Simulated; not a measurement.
# Al$_{3}$Ni (R-3m)

Level of theory: DFT PBE, scalar-relativistic, plane waves, PAW.

Cutoff 420 eV; k points 18×18×18 on the computed 4-atom cell (Γ-centred); Gaussian smearing, width 0.10 eV; no spin polarisation.

The structure is relaxed at this level of theory with its symmetry kept, and needn't be the ground state of this composition.

Space group R-3m (No. 166), trigonal, a = 8.474 Å, c = 2.786 Å. Al has 2 Ni at 2.62 Å, 4 Al at 2.62 Å, 2 Al at 2.79 Å, 2 Ni at 3.07 Å and 4 Al at 3.07 Å; Ni is surrounded by 6 Al at 2.62 Å, 2 Ni at 2.79 Å and 6 Al at 3.07 Å.

* Volume per atom: 97.4 bohr³
* Formation energy from the elements' standard states (uncorrected): -0.069 eV/atom
* Kohn–Sham band gap: none (metal)
* Density of states at the Fermi level: 1.8 states/eV per cell
* Orbital (Löwdin) character within 0.5 eV of the Fermi level: Al 3p 33 %, Ni 3d 33 %, Al 3s 23 %, unprojected 5 %
* Bader charge by site (e): Al (3 in the cell) 0.31, Ni (1 in the cell) -0.93

A magnetic start lost its moments in a first run, so spin was left out; other magnetic orders weren't tried.

Another cell of Al3Ni relaxed alike, in I4/mmm, lies 144 meV/atom lower, so this cell isn't the stable form at this level.

The cell was found from a structure generator's guess, not taken from experiment. Löwdin shares on free-atom orbitals overweight diffuse shells.

Wall time of the runs with 4 atoms in the input, where recorded: PBE single point (2 runs), 23 s to 5.1 min each; PBE cell relaxation (2 runs), 3.2 to 10 min each. They ran on one thread of Intel Xeon at 2.5 GHz (Skylake/Cascade Lake). This isn't a like-for-like benchmark. The hosts were shared, and the program was a development build.
